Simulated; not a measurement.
**CrF3: one geometry, two states**

Aim: solve CrF3 (a structure type of another compound, with these elements put in) from each of its saved states, at one geometry and mesh, and see which is lowest and how they differ.

Program: an electronic-structure code. Level of theory: DFT, r2SCAN, plane waves, PAW. These are calculated values, not measurements.

## Step 1: Geometry

It takes space group R-3c (No. 167, trigonal). Conventional cell: a = 5.162 Å, b = 5.162 Å, c = 14.279 Å, α = 90.00°, β = 90.00°, γ = 120.00°. Around F (site symmetry 2) lie 2 Cr at 2.02 Å. Around Cr (site symmetry -3) lie 6 F at 2.02 Å.

As a file:

```
CELL_PARAMETERS angstrom
5.61567 0.00000 0.00000
-2.37221 4.58429 0.00000
-2.37221 1.67838 4.26601
ATOMIC_POSITIONS crystal
F 0.75000 0.62000 0.25000
F 0.75000 0.88000 0.62000
F 0.75000 0.25000 0.88000
F 0.25000 0.38000 0.75000
F 0.25000 0.12000 0.38000
F 0.25000 0.75000 0.12000
Cr 0.00000 0.00000 0.00000
Cr 0.50000 0.50000 0.50000
```

The states: A, Cr7 up, Cr8 down (collinear spin); B, Cr7 up, Cr8 up (collinear spin). Each run reads its own saved solution as saved_state.

## Step 2: Run from state A

input.yaml

```yaml
crystal:
  lattice:
    - [5.61567, 0.0, 0.0]
    - [-2.372209, 4.584294, 0.0]
    - [-2.372209, 1.678378, 4.266006]
  atoms:
    - { symbol: F, position: [0.75, 0.62, 0.25], spin: 0.0 }
    - { symbol: F, position: [0.75, 0.88, 0.62], spin: 0.0 }
    - { symbol: F, position: [0.75, 0.25, 0.88], spin: 0.0 }
    - { symbol: F, position: [0.25, 0.38, 0.75], spin: 0.0 }
    - { symbol: F, position: [0.25, 0.12, 0.38], spin: 0.0 }
    - { symbol: F, position: [0.25, 0.75, 0.12], spin: 0.0 }
    - { symbol: Cr, position: [0.0, 0.0, 0.0], spin: 3.0 }
    - { symbol: Cr, position: [0.5, 0.5, 0.5], spin: -3.0 }
  symmetry: { detect: false, time_reversal: true }
kpoints:
  mp_grid: { grid: [5, 5, 5], shift: [0, 0, 0] }
magnetization:
  spin_polarized: true
scf:
  occupations: { method: fermi_dirac }
  lower_state_search: "off"
  max_iter: 200
hamiltonian:
  pseudopotentials: { kind: paw }
  xc: r2scan
basis:
  ecutwfc: 500
  fft_grid_basis: typed
output:
  forces: true
  stress: true
  eigenvalues: true
  bader: true
  populations: true
  elf: true
  write_potential: true
  volumetric_format: npy
  dos:
    e_range: [-12, 8]
    de: 0.05
    projected: { site_lists: { Cr: [Cr], F: [F] } }
checkpoint:
  read: saved_state
```

## Step 4: State B: the run

input.yaml: that of step 2 with these lines changed.

```diff
@@ -13,3 +13,3 @@
     - { symbol: Cr, position: [0.0, 0.0, 0.0], spin: 3.0 }
-    - { symbol: Cr, position: [0.5, 0.5, 0.5], spin: -3.0 }
+    - { symbol: Cr, position: [0.5, 0.5, 0.5], spin: 3.0 }
   symmetry: { detect: false, time_reversal: true }
@@ -17,2 +17,15 @@
   mp_grid: { grid: [5, 5, 5], shift: [0, 0, 0] }
+  band_path:
+    path:
+      - [0.0, 0.0, 0.0]
+      - [-0.5, 0.0, 0.0]
+      - [-0.5, 0.26799711, -0.26799727]
+      - [-0.23200277, 0.46400571, -0.26799736]
+      - [-2.9e-07, 7.0e-08, -0.50000006]
+      - [0.0, 0.0, 0.0]
+      - [0.0, 0.36600142, -0.36600165]
+      - [-0.36600138, 0.36600141, -0.26799732]
+      - [-0.49999971, 0.4999999, -2.3e-07]
+      - [0.0, 0.0, 0.0]
+    npoints: 6
 magnetization:
```

(Steps that only read results are left out.)

What does the calculation give? Wanted: for each run, free energy; largest site moment; size of the net moment; gap; pressure; largest force.

The runs gave:

| state | free energy (meV/atom) | largest site moment (μB) | size of the net moment (μB/cell) | gap (eV) | pressure (GPa) | largest force (eV/Å) | SCF cycles |
| --- | --- | --- | --- | --- | --- | --- | --- |
| A | 0.7 | 2.51 | 0.00 | 2.77 | -17.2 | 0.85 | 11 |
| B | 0.0 | 2.54 | 6.00 | 2.11 | -17.0 | 0.82 | 11 |

What this shows: States B and A are level within 1 meV per atom. Gaps that take in a band path and gaps read on the mesh alone aren't sampled alike.

Timing: of two timed runs behind this (inputs of 8 atoms), the shorter took 4.6 min of wall time and the longer 7.8 min, on one thread (processor not recorded). The program was a development build.
